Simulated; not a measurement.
Level of theory: DFT PBE, scalar-relativistic, plane waves, PAW. All cells share a 420 eV cutoff and Γ-centred k meshes spaced at most about 0.3 Å⁻¹ (about 0.25 or finer for metals, 2π included). No spin polarisation.

All energies are static (0 K, no zero-point motion).

**Question.** Order these relaxed structures of Mg₃CdS₂ by energy, lowest first, with the energy over the lowest of them.
A.

```
Mg Cd S
1.0
     3.15977    1.82430    5.00088
    -3.15977    1.82430    5.00088
     0.00000   -3.64859    5.00088
Mg Cd S
3 1 2
Direct
  0.00000 0.50000 0.50000
  0.50000 0.00000 0.50000
  0.50000 0.50000 0.00000
  0.50000 0.50000 0.50000
  0.77582 0.77582 0.77582
  0.22418 0.22418 0.22418
```

B.

```
Mg Cd S
1.0
     6.53987    0.00000    0.00000
    -3.26994    5.66370    0.00000
     0.00000    0.00000    3.58110
Mg Cd S
3 1 2
Direct
  0.00000 0.50000 0.00000
  0.50000 0.00000 0.00000
  0.50000 0.50000 0.00000
  0.00000 0.00000 0.00000
  0.66667 0.33333 0.50000
  0.33333 0.66667 0.50000
```

**Answer.** B (0 meV/atom), A (299 meV/atom). Forms: B P6/mmm; A R-3m. Counting S atoms around Cd and Mg (those within 1.25 times the shortest such distance or 1.15 times the sum of covalent radii; a plus sign parts nearer from farther groups; the shortest distance is added where it is long for a bond): B has Mg 4, Cd 12 from 4.2 Å; A has Mg 2, Cd 6+2 from 3.7 Å. Both come from invented guesses.

Cells relaxed within their symmetry can be saddle points. Some candidate types were left out of the draw beforehand, so a known form may be missing.
